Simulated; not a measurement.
Computed with DFT PBE, scalar-relativistic, plane waves, PAW. Settings: cutoff 420 eV, Γ-centred meshes spaced at most about 0.3 Å⁻¹, and about 0.25 Å⁻¹ or finer for metals (2π included), Gaussian smearing. No spin polarisation.

These are static total energies at zero pressure.

Two forms of Ti3SiPd2 were relaxed alike.

A.

```cif
data_structure
_symmetry_space_group_name_H-M 'P-3m1'
_symmetry_Int_Tables_number 164
_cell_length_a 4.4722
_cell_length_b 4.4722
_cell_length_c 5.4076
_cell_angle_alpha 90.000
_cell_angle_beta 90.000
_cell_angle_gamma 120.000
_cell_volume 93.66
loop_
_atom_site_label
_atom_site_type_symbol
_atom_site_symmetry_multiplicity
_atom_site_Wyckoff_symbol
_atom_site_fract_x
_atom_site_fract_y
_atom_site_fract_z
_atom_site_occupancy
Ti1 Ti 2 d 0.66667 0.33333 0.77949 1
Ti2 Ti 1 b 0.00000 0.00000 0.50000 1
Si1 Si 1 a 0.00000 0.00000 0.00000 1
Pd1 Pd 2 d 0.66667 0.33333 0.26104 1
```

B.

```cif
data_structure
_symmetry_space_group_name_H-M 'P4/mmm'
_symmetry_Int_Tables_number 123
_cell_length_a 2.8219
_cell_length_b 2.8219
_cell_length_c 11.4462
_cell_angle_alpha 90.000
_cell_angle_beta 90.000
_cell_angle_gamma 90.000
_cell_volume 91.15
loop_
_atom_site_label
_atom_site_type_symbol
_atom_site_symmetry_multiplicity
_atom_site_Wyckoff_symbol
_atom_site_fract_x
_atom_site_fract_y
_atom_site_fract_z
_atom_site_occupancy
Ti1 Ti 2 h 0.50000 0.50000 0.15719 1
Ti2 Ti 1 d 0.50000 0.50000 0.50000 1
Si1 Si 1 a 0.00000 0.00000 0.00000 1
Pd1 Pd 2 g 0.00000 0.00000 0.33284 1
```

Problem. Which form is favoured at zero pressure, and by what margin per atom?

Solution. B is lower, by 36 meV/atom. A has space group P-3m1 (No. 164), 15.6 Å³/atom and no gap on its mesh; B has space group P4/mmm (No. 123), 15.2 Å³/atom and no gap. Counting Pd or Ti atoms around Si (for each partner element, those within 1.25 times its shortest distance or 1.15 times the sum of covalent radii, where it is the nearest in units of that sum or under 1.3), A has Si 14 and B has Si 8. In A, Ti on a site of symmetry 3m has 4 Pd at 2.59–2.60 Å, 1 Pd at 2.80 Å, 3 Si at 2.84 Å, 3 Ti at 2.99 Å and 3 Ti at 3.51 Å; Si is surrounded by 8 Ti at 2.70–2.84 Å and 6 Pd at 2.94 Å; Pd has 4 Ti at 2.59–2.60 Å, 4 Ti at 2.80–2.89 Å and 3 Si at 2.94 Å; 1 more site not described. In B, Ti on a site of symmetry 4mm has 4 Si at 2.69 Å, 4 Ti at 2.82 Å and 4 Pd at 2.83 Å; Si is surrounded by 8 Ti at 2.69 Å and 4 Si at 2.82 Å; around Pd lie 8 Ti at 2.76–2.83 Å and 4 Pd at 2.82 Å; 1 more site not described. Both come from invented guesses.

Cells relaxed within their symmetry can be saddle points.
